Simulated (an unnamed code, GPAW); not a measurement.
Li3As: PBE in single-zeta orbitals, run from Python

These are simulated results from GPAW 26.7.0, not measurements. The cell was built from a prototype and was relaxed with r2SCAN in plane waves (unnamed code). Not every such cell is a known phase. All runs are without spin polarisation.

It is cubic, Fm-3m (No. 225); conventional cell a = 6.108 Å, 14.24 Å³ an atom. Around Li lie 4 Li at 2.64 Å and 4 As at 2.64 Å; around Li lie 8 Li at 2.64 Å and 6 As at 3.05 Å; around As lie 14 Li at 2.64–3.05 Å.

The basis is minimal: single zeta, one radial function for each shell that the log's basis lists. It describes the filled bands fairly and the empty ones poorly.

The script, run.py:

```python
import json
from ase import Atoms
from gpaw import GPAW, PW, FermiDirac

atoms = Atoms(['Li', 'Li', 'Li', 'As'],
              cell=[[0.0, 3.053857, 3.053857], [3.053857, 0.0, 3.053857], [3.053857, 3.053857, 0.0]],
              scaled_positions=[[0.25, 0.25, 0.25], [0.75, 0.75, 0.75], [0.5, 0.5, 0.5], [0.0, -0.0, -0.0]],
              pbc=True)
calc = GPAW(mode='lcao', basis='sz(dzp)', h=0.2, xc='PBE', kpts={'size': (6, 6, 6), 'gamma': True},
            occupations=FermiDirac(0.02), maxiter=100, legacy_gpaw=True, txt='gpaw.txt')
atoms.calc = calc
res = {'energy': atoms.get_potential_energy(force_consistent=True)}
res['electrons'] = calc.get_number_of_electrons()
res['k'] = calc.get_ibz_k_points().tolist()
res['levels'] = [calc.get_eigenvalues(kpt=i).tolist() for i in range(len(res['k']))]
points = [[0.0, 0.0, 0.0], [0.5, 0.0, 0.5], [0.625, 0.25, 0.625], [0.375, 0.375, 0.75], [0.5, 0.5, 0.5], [0.5, 0.25, 0.75], [-0.067708, 0.0, 0.067708], [0.0, 0.5, 0.5]]
bands = calc.fixed_density(kpts=points, symmetry='off', txt='bands.txt')
res['points'] = [bands.get_eigenvalues(kpt=i).tolist() for i in range(len(points))]
json.dump(res, open('results.json', 'w'))
print('free energy (eV):', round(res['energy'], 5))
```

Command: `python run.py`.

The log gpaw.txt, trimmed of paths, versions and times, then the last line on the terminal. An iter line gives the energy in eV and the logarithms of the changes of orbitals (plane waves alone) and density (c: converged):

```
___ ___ ___ _ _ _
 |   |   |_  | | | |

 | | | | | . | | | |

 |__ |  _|___|_____|  26.7.0
 |___|_|

Input parameters:
  basis: sz(dzp)
  h: 0.2
  kpts: {gamma: True,
         size: (6, 6, 6)}
  maxiter: 100
  mode: lcao
  occupations: {fixmagmom: False,
                name: fermi-dirac,
                width: 0.02}
  xc: PBE

System changes: positions, numbers, cell, pbc, initial_charges, initial_magmoms

Initialize ...

species:
  Li:
    name:    Lithium
    Z:       3.0
    valence: 1
    core:    2
    charge:  0.0  # [|e|]
    compensation charges:
      type: gauss
      rc: 0.33  # [Å]
      lmax: 2
    cutoffs:
      filter: 1.91  # [Å]
      core: 2.55  # [Å]
    projectors
    | kind |    occ | energy [eV] | rcut [Å] |

    |------|--------|-------------|----------|

    |   2s |  1.000 |      -2.874 |    1.058 |

    |   2p |  0.000 |      -1.090 |    1.058 |

    |    s |        |      24.337 |    1.058 |

    LCAO basis set for Li:
      Name: sz(dzp)
      Number of radial functions: 1
      Number of spherical harmonics: 1
        l=0, rc=10.8906 Bohr: 2s-sz confined orbital
      Number of RI-basis functions 0

  As:
    name:    Arsenic
    Z:       33.0
    valence: 5
    core:    28
    charge:  0.0  # [|e|]
    compensation charges:
      type: gauss
      rc: 0.33  # [Å]
      lmax: 2
    cutoffs:
      filter: 1.87  # [Å]
      core: 2.96  # [Å]
    projectors
    | kind |    occ | energy [eV] | rcut [Å] |

    |------|--------|-------------|----------|

    |   4s |  2.000 |     -14.487 |    1.058 |

    |   4p |  3.000 |      -5.196 |    1.058 |

    |    s |        |      12.725 |    1.058 |

    |    p |        |      22.016 |    1.058 |

    |    d |        |       0.000 |    1.058 |

    LCAO basis set for As:
      Name: sz(dzp)
      Number of radial functions: 2
      Number of spherical harmonics: 4
        l=0, rc=6.1250 Bohr: 4s-sz confined orbital
        l=1, rc=7.9531 Bohr: 4p-sz confined orbital
      Number of RI-basis functions 0

Reference energy: -62111.337061  # eV

Spin-paired calculation

Convergence criteria:
 Maximum [total energy] change in last 3 cyles: 0.0005 eV / valence electron
 Maximum integral of absolute [dens]ity change: 0.0001 electrons / valence electron
 Maximum integral of absolute [eigenst]ate change: 4e-08 eV^2 / valence electron
 Maximum number of scf [iter]ations: 100
 (Square brackets indicate name in SCF output, whereas a 'c' in
 the SCF output indicates the quantity has converged.)

Symmetries present (total): 48

  ( 1  0  0)  ( 1  0  0)  ( 1  0  0)  ( 1  0  0)  ( 1  0 -1)  ( 1  0 -1)
  ( 1  0 -1)  ( 1 -1  0)  ( 0  1  0)  ( 0  0  1)  ( 1  0  0)  ( 1 -1  0)
  ( 1 -1  0)  ( 1  0 -1)  ( 0  0  1)  ( 0  1  0)  ( 1 -1  0)  ( 1  0  0)

  ( 1  0 -1)  ( 1  0 -1)  ( 1 -1  0)  ( 1 -1  0)  ( 1 -1  0)  ( 1 -1  0)
  ( 0  1 -1)  ( 0  0 -1)  ( 1  0  0)  ( 1  0 -1)  ( 0 -1  1)  ( 0 -1  0)
  ( 0  0 -1)  ( 0  1 -1)  ( 1  0 -1)  ( 1  0  0)  ( 0 -1  0)  ( 0 -1  1)

  ( 0  1  0)  ( 0  1  0)  ( 0  1  0)  ( 0  1  0)  ( 0  1 -1)  ( 0  1 -1)
  ( 1  0  0)  ( 0  1 -1)  ( 0  0  1)  (-1  1  0)  ( 1  0 -1)  ( 0  1  0)
  ( 0  0  1)  (-1  1  0)  ( 1  0  0)  ( 0  1 -1)  ( 0  0 -1)  (-1  1  0)

  ( 0  1 -1)  ( 0  1 -1)  ( 0  0  1)  ( 0  0  1)  ( 0  0  1)  ( 0  0  1)
  ( 0  0 -1)  (-1  1  0)  ( 1  0  0)  ( 0  1  0)  ( 0 -1  1)  (-1  0  1)
  ( 1  0 -1)  ( 0  1  0)  ( 0  1  0)  ( 1  0  0)  (-1  0  1)  ( 0 -1  1)

  ( 0  0 -1)  ( 0  0 -1)  ( 0  0 -1)  ( 0  0 -1)  ( 0 -1  1)  ( 0 -1  1)
  ( 1  0 -1)  ( 0  1 -1)  ( 0 -1  0)  (-1  0  0)  ( 1 -1  0)  ( 0  0  1)
  ( 0  1 -1)  ( 1  0 -1)  (-1  0  0)  ( 0 -1  0)  ( 0 -1  0)  (-1  0  1)

  ( 0 -1  1)  ( 0 -1  1)  ( 0 -1  0)  ( 0 -1  0)  ( 0 -1  0)  ( 0 -1  0)
  ( 0 -1  0)  (-1  0  1)  ( 1 -1  0)  ( 0  0 -1)  ( 0 -1  1)  (-1  0  0)
  ( 1 -1  0)  ( 0  0  1)  ( 0 -1  1)  (-1  0  0)  ( 1 -1  0)  ( 0  0 -1)

  (-1  1  0)  (-1  1  0)  (-1  1  0)  (-1  1  0)  (-1  0  1)  (-1  0  1)
  ( 0  1  0)  ( 0  1 -1)  (-1  0  1)  (-1  0  0)  ( 0  0  1)  ( 0 -1  1)
  ( 0  1 -1)  ( 0  1  0)  (-1  0  0)  (-1  0  1)  ( 0 -1  1)  ( 0  0  1)

  (-1  0  1)  (-1  0  1)  (-1  0  0)  (-1  0  0)  (-1  0  0)  (-1  0  0)
  (-1  1  0)  (-1  0  0)  ( 0  0 -1)  ( 0 -1  0)  (-1  1  0)  (-1  0  1)
  (-1  0  0)  (-1  1  0)  ( 0 -1  0)  ( 0  0 -1)  (-1  0  1)  (-1  1  0)

216 k-points: 6 x 6 x 6 Monkhorst-Pack grid + [1/12,1/12,1/12]
16 k-points in the irreducible part of the Brillouin zone
       k-points in crystal coordinates                weights
   0:     0.00000000    0.00000000    0.00000000          1/216
   1:     0.16666667    0.16666667    0.00000000          6/216
   2:     0.16666667    0.16666667    0.16666667          8/216
   3:     0.33333333    0.16666667    0.16666667         12/216
   4:     0.33333333    0.33333333   -0.33333333         12/216
   5:     0.33333333    0.33333333    0.00000000          6/216
   6:     0.33333333    0.33333333    0.16666667         24/216
   7:     0.33333333    0.33333333    0.33333333          8/216
   8:     0.50000000    0.33333333   -0.33333333         24/216
   9:     0.50000000    0.33333333   -0.16666667         12/216
          ...
  15:     0.50000000    0.50000000    0.50000000          4/216

Wave functions: LCAO
  Diagonalizer: Serial LAPACK
  Atomic Correction: dense with blas
  Data-type: complex

Occupation numbers: Fermi-Dirac:
  width: 0.0200  # eV

Eigensolver
   LCAO using direct dense diagonalizer

Densities:
  Coarse grid: 16*16*16 grid
  Fine grid: 32*32*32 grid
  Total Charge: 0.000000

Density mixing:
  Method: separate
  Backend: msr1
  Linear mixing parameter: 0.05
  old densities: 10
  Width of damping distribution: 1.1
  Damping of long wavelength oscillations: 20

Hamiltonian:
  XC and Coulomb potentials evaluated on a 32*32*32 grid
  Using the PBE Exchange-Correlation functional
  Interpolation: tri-quintic (5. degree polynomial)
  Poisson solver: FastPoissonSolver using
    Stencil: 12*3+1=37 point O(h^6) finite-difference Laplacian
    FFT axes: [np.int64(0), np.int64(1), np.int64(2)]
    FST axes: []

XC parameters: PBE with 2 nearest neighbor stencil

Total number of cores used: 1

Number of atoms: 4
Number of atomic orbitals: 7
Number of bands in calculation: 7
Number of valence electrons: 8
Bands to converge: occupied
Positions:
   0 Li     1.526928    1.526928    1.526928    ( 0.0000,  0.0000,  0.0000)
   1 Li     4.580785    4.580785    4.580785    ( 0.0000,  0.0000,  0.0000)
   2 Li     3.053857    3.053857    3.053857    ( 0.0000,  0.0000,  0.0000)
   3 As     0.000000    0.000000    0.000000    ( 0.0000,  0.0000,  0.0000)

Unit cell:
           periodic     x           y           z      points  spacing
  1. axis:    yes    0.000000    3.053857    3.053857    16     0.2204
  2. axis:    yes    3.053857    0.000000    3.053857    16     0.2204
  3. axis:    yes    3.053857    3.053857    0.000000    16     0.2204

  Lengths:   4.318806   4.318806   4.318806
  Angles:   60.000000  60.000000  60.000000

Effective grid spacing dv^(1/3) = 0.2405

iter:   1   -10.622380        c
iter:   2   -10.516562        c -0.72
iter:   3    -9.931202        c -0.75
iter:   4    -9.926872        c -1.76
iter:   5    -9.924980        c -1.99
iter:   6    -9.924972c       c -3.20
iter:   7    -9.924972c       c -4.51c

Converged after 7 iterations.

Energy contributions relative to reference atoms: (reference = -62111.337061)

Kinetic:        +66.613562
Potential:      -56.562461
External:        +0.000000
XC:             -19.960876
Entropy (-ST):   -0.000002
Local:           -0.015197
SIC:             +0.000000
--------------------------
Free energy:     -9.924973
Extrapolated:    -9.924972

Showing only first 2 kpts
 Kpt  Band  Eigenvalues  Occupancy
  0     2      4.78001    1.99969
  0     3      4.78018    1.99969
  0     4      6.65175    0.00000
  0     5     43.14747    0.00000

  1     2      4.29248    2.00000
  1     3      4.29257    2.00000
  1     4      8.22666    0.00000
  1     5     16.88906    0.00000

Fermi level: 4.95540

Gap: 0.350 eV
Transition (v -> c):
  (s=0, k=0, n=3, [0.00, 0.00, 0.00]) -> (s=0, k=12, n=4, [0.50, 0.50, 0.00])
Direct/indirect transitions are different
Direct gap: 1.872 eV
Transition at: (s=0, k=0, n=3, [0.00, 0.00, 0.00])

free energy (eV): -9.92497
```

The gap in the log is over the mesh alone; results.json adds the listed points. PBE in single-zeta orbitals gives a gap of 0.35 eV. On the same cell, plane-wave PBE (unnamed code, 8×8×8 k points and the special points) gives a gap of 1.18 eV and r2SCAN a gap of 1.64 eV; on shared hosts these took about 2 and 5.6 core-seconds on the 4-atom cell. Semilocal gaps usually lie below measured ones.

Spin-orbit coupling is left out.
